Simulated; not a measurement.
## Charge transition levels of Mg started on a Si site in α-quartz SiO2

Supercell of 72 atoms (a = 9.902 Å, b = 9.902 Å, c = 10.886 Å, α = 90.00°, β = 90.00°, γ = 120.00°), the single k point (¼, ¼, ¼) without its symmetry partners, the program with PAW and plane waves, without spin–orbit coupling. Each charge state was relaxed with PBEsol; other functionals are single points on PBEsol atoms unless said otherwise; where several starts ran, each row takes the lowest. The valence top and gap of the host come from its small cell on a dense mesh, with the band extrema sought between the mesh points, lined up by the mean potential. Energies hold the monopole and alignment terms (assumed dielectric constant 4.5) and put the Fermi level at the host's valence top.

PBEsol (host gap 5.72 eV):

| charge | energy less that of q = 0 (eV) | moment (μB) | nearest atoms to the placed atom or the middle of the vacant sites (Å) |
| --- | --- | --- | --- |
| 0 | 0.000 | 2.0 | O 1.90, O 1.90, O 1.90, O 1.90 |
| −1 | 0.960 | 1.0 | O 1.89, O 1.89, O 1.91, O 1.91 |
| −2 | 3.236 | 0 (no spin) | O 1.90, O 1.90, O 1.91, O 1.91 |

Question: Where do the PBEsol transition levels lie? A level (q/q′) is [E(q′) − E(q)]/(q − q′).

Answer: Among the charges computed, from the valence top: (0/−1) at 0.96 eV; (−1/−2) at 2.28 eV.

Question: With a host gap of 7.67 eV, estimate where HSE06 (atoms relaxed with HSE06) puts the levels of the charges −1, −2.

Answer: Among the charges computed, from the valence top: (−1/−2) at 3.02 eV.

HSE06 (atoms relaxed with HSE06) (host gap 7.67 eV):

```tsv
charge	energy less that of q = −1 (eV)	moment (μB)	nearest atoms to the placed atom or the middle of the vacant sites (Å)
−1	0.000	1.0	O 1.84, O 1.84, O 1.93, O 1.95
−2	3.019	0 (no spin)	O 1.89, O 1.89, O 1.90, O 1.90
```

Semilocal functionals tend to spread a hole or an electron that a hybrid traps.

Mg on the Si site acts as a deep double acceptor. Replacing Si(IV) with Mg(II) leaves two electrons too few for the surrounding oxygen atoms, so the holes probably sit in O 2p lone-pair states rather than on Mg, whose filled shell is very hard to ionise further. The moments of 2.0 and 1.0 μB fit two parallel-spin holes in the neutral state and one in the singly negative state.

In PBEsol the single negative charge has its own stability window among the states computed. The (−1/−2) level lies higher above the valence top in HSE06, yet at nearly the same fraction of the gap, somewhat below the middle. For charge −1, the HSE06 Mg–O distances split into two short and two long, and they even out once the hole is filled. This suggests a hole concentrated on the more distant oxygens, which bind Mg(II) less strongly, and such trapping may contribute to the higher level. Without positive charge states, it remains open whether the neutral centre persists down to the valence top.

Cost: 16 of the runs behind this (inputs of 2 to 72 atoms) took 1.7 s to 23 min of wall time each (median 7.8 s), on 2 to 8 threads of Arm Neoverse V2 (where recorded), plus one NVIDIA GB200 or GB300 GPU for 11 of the runs. Among them: PBEsol single point (5 runs, 2 to 72 atoms), 1.7 to 27 s each on 7 to 8 threads, plus one NVIDIA GB300 GPU for 3 of the runs; PBEsol relaxation (2 runs, 72 atoms), 7 to 8.6 s each on one NVIDIA GB200 GPU, with 8 threads; HSE06 single point (4 runs, 2 to 9 atoms), 3.9 s to 23 min each on 2 to 8 threads, plus one NVIDIA GB300 GPU for 2 of the runs; HSE06 relaxation (4 runs, 72 atoms), 23 s to 4.6 min each on 7 to 8 threads, plus one NVIDIA GB200 or GB300 GPU for 3 of the runs. This isn't a like-for-like benchmark. Some machines were shared, and the program was a development build.
